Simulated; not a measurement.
All numbers below come from an electronic-structure code, DFT PBE, scalar-relativistic, plane waves, PAW. All cells share a 420 eV cutoff and Γ-centred k meshes spaced about 0.3 Å⁻¹ or finer (0.25 for metals, 2π included). No spin polarisation.

These are static total energies at zero pressure.

Two forms of Zr5N2 were relaxed alike.

A.

```
Zr N
1.0
     3.27032    0.00000    0.00000
    -1.63516    2.83218    0.00000
     0.00000    0.00000   26.39631
Zr N
10 4
Direct
  0.33333 0.66667 0.44827
  0.66667 0.33333 0.35162
  0.33333 0.66667 0.25000
  0.66667 0.33333 0.14838
  0.33333 0.66667 0.05173
  0.66667 0.33333 0.94827
  0.33333 0.66667 0.85162
  0.66667 0.33333 0.55173
  0.33333 0.66667 0.64838
  0.66667 0.33333 0.75000
  0.00000 0.00000 0.40057
  0.00000 0.00000 0.09943
  0.00000 0.00000 0.90057
  0.00000 0.00000 0.59943
```

B.

```
Zr N
1.0
     3.27349    0.00000    0.00000
    -1.63674    2.83492    0.00000
     0.00000    0.00000   13.20666
Zr N
5 2
Direct
  0.66667 0.33333 0.79666
  0.33333 0.66667 0.60540
  0.33333 0.66667 0.20334
  0.66667 0.33333 0.39460
  0.00000 0.00000 0.00000
  0.00000 0.00000 0.69781
  0.00000 0.00000 0.30219
```

Question: Which would you expect to be lower, and how large is the difference?

Answer: They are level within the accuracy (under 1 meV/atom apart). A has space group P6_3/mmc (No. 194), 17.5 Å³/atom and no gap on its mesh; B has space group P-3m1 (No. 164), 17.5 Å³/atom and no gap. In A, around Zr on a site of symmetry 3m lie 3 N at 2.27 Å and 12 Zr at 3.17–3.32 Å; Zr on a second site of symmetry 3m is surrounded by 3 N at 2.29 Å and 12 Zr at 3.17–3.28 Å; around N lie 6 Zr at 2.27–2.29 Å; 1 more site not described. In B, Zr on a site of symmetry 3m is surrounded by 3 N at 2.30 Å and 12 Zr at 3.15–3.28 Å; around Zr on a second site of symmetry 3m lie 3 N at 2.25 Å and 12 Zr at 3.15–3.36 Å; around N lie 6 Zr at 2.25–2.30 Å; 1 more site not described. Both come from trial cells of a structure search.

The k mesh leaves some 4 meV/atom of noise in the energy of each metallic cell. A magnetic state wasn't ruled out in cells without spin, among them P6_3/mmc. Trial moments fell under 0.15 μB along the way in P6_3/mmc and P-3m1; another start might hold them. With atoms moved at random, A came back, yet its phonons dip to 17i cm⁻¹, so its stability is open. With atoms moved at random, B came back.

Wall times, where recorded: PBE single point (2 runs, 7 to 14 atoms), 11 to 24 s each on one thread; PBE cell relaxation (2 runs, 7 to 14 atoms), 88 s to 2.7 min each on one thread; PBE phonon run, 7.7 min on 3 threads. They ran on Intel Xeon 6975P-C (Granite Rapids). Launch command of the longest: `dft run input.yaml --threads 3 --pin off --max-ram 7680MiB --backend cpu --events-out ev --progress --plain --runs-dir out`. Each time covers all that its run computed. The hosts were shared, so the times are rough. The program was a development build.
